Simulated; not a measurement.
Bi started on an O site in cubic perovskite SrTiO3, 40 atoms, charge −1

All numbers come from an electronic-structure code (PAW, plane waves, no spin–orbit coupling) at the single k point (¼, ¼, ¼) without its symmetry partners. The atoms were relaxed with PBEsol in a fixed cell; other functionals are single points on those atoms unless said otherwise. The valence top and gap of the host come from its small cell on a dense mesh, with the band extrema sought between the mesh points, lined up by the mean potential, PBEsol gap 1.85 eV, HSE06 gap 3.37 eV. The charge correction uses an assumed dielectric constant of 300.

Relaxed structure:

```
Sr Ti O Bi
1.0
     7.78282    0.00000    0.00000
     0.00000    7.78282    0.00000
     0.00000    0.00000    7.78282
Sr Ti O Bi
8 8 23 1
Direct
  0.99019 0.99933 0.00428
  0.98359 0.00006 0.49896
  0.98820 0.51207 0.00261
  0.00485 0.50821 0.49616
  0.49545 0.00084 0.99723
  0.57210 0.94132 0.48999
  0.50221 0.51228 0.99843
  0.50476 0.51953 0.50156
  0.22701 0.27553 0.23213
  0.21503 0.28794 0.77720
  0.25378 0.76641 0.24638
  0.25346 0.76981 0.75441
  0.73718 0.24893 0.24249
  0.73179 0.24879 0.75299
  0.76005 0.74016 0.24025
  0.76054 0.74124 0.75411
  0.19446 0.26109 0.00418
  0.26599 0.72108 0.00101
  0.24076 0.77705 0.49834
  0.78834 0.24508 0.00082
  0.70690 0.25096 0.50192
  0.74265 0.75360 0.00010
  0.77811 0.72787 0.50218
  0.99171 0.25574 0.28382
  0.98679 0.27889 0.72138
  0.00056 0.75189 0.23483
  0.00002 0.74028 0.76580
  0.50338 0.26288 0.19585
  0.50314 0.25680 0.81071
  0.50631 0.74414 0.25788
  0.50351 0.76288 0.74093
  0.24502 0.99524 0.20520
  0.22663 0.99753 0.79898
  0.24137 0.50722 0.26896
  0.25560 0.51356 0.73430
  0.75482 0.99759 0.25054
  0.76108 0.99867 0.74485
  0.75414 0.50055 0.24191
  0.73463 0.50316 0.76119
  0.32286 0.17569 0.51085
```

Chemical potentials μ are those of reference phases of the elements at zero temperature by the same functional (the usual solids, diamond for C, grey Sn, and the molecules H2, N2, O2, F2, Cl2, Br2 and S8).

| functional | E(defect) − E(host) − Σ nμ + q·E_VBM (eV) | monopole (eV) | alignment (eV) | formation energy at E_F = VBM (eV) | moment (μB) | wall time, shared host |
| --- | --- | --- | --- | --- | --- | --- |
| PBEsol | 16.38 | 0.01 | 0.07 | 16.46 | 0 (no spin) | 39 s on NVIDIA H100 (relaxation) |
| HSE06 | 18.70 | 0.01 | 0.11 | 18.82 | 0 (no spin) | 41 s on NVIDIA H100 |

Problem. How does the monopole term follow by hand for this cubic cell?

Solution. q²·α·e²/(4πε₀)/(2εL) with the Madelung constant α = 2.837 and e²/4πε₀ = 14.40 eV·Å: 1 × 2.837 × 14.40 / (2 × 300 × 7.783) = 0.01 eV.

HSE06 one-electron levels near the gap (the ten most localised at most), from the host's valence top, not corrected for the charge's images:

| level (eV) | spin | filling | atoms sharing it | element of the atom with most weight |
| --- | --- | --- | --- | --- |
| -0.20 | both | 2.00 | 15.2 | spread |
| -0.09 | both | 2.00 | 11.4 | O |
| -0.01 | both | 2.00 | 12.4 | spread |
| 0.06 | both | 2.00 | 13.4 | spread |
| 0.15 | both | 2.00 | 16.0 | spread |
| 0.20 | both | 2.00 | 17.5 | spread |
| 0.26 | both | 2.00 | 16.5 | spread |
| 0.36 | both | 2.00 | 17.0 | spread |
| 3.16 | both | 2.00 | 6.2 | Bi |
| 3.45 | both | 2.00 | 5.3 | Bi |

The charge may sit partly in a band of the host, at the cell's one k point and not at the band edge; then the formation energy is too high and the charge correction doesn't apply as it stands.

All elements are taken at their own reference at once; growth conditions shift these energies, within the limits that competing phases set.

The ideal cubic host may itself distort, and that gain is in these energies.

One k point and a cell of this size can leave errors of several tenths of an eV in such numbers.
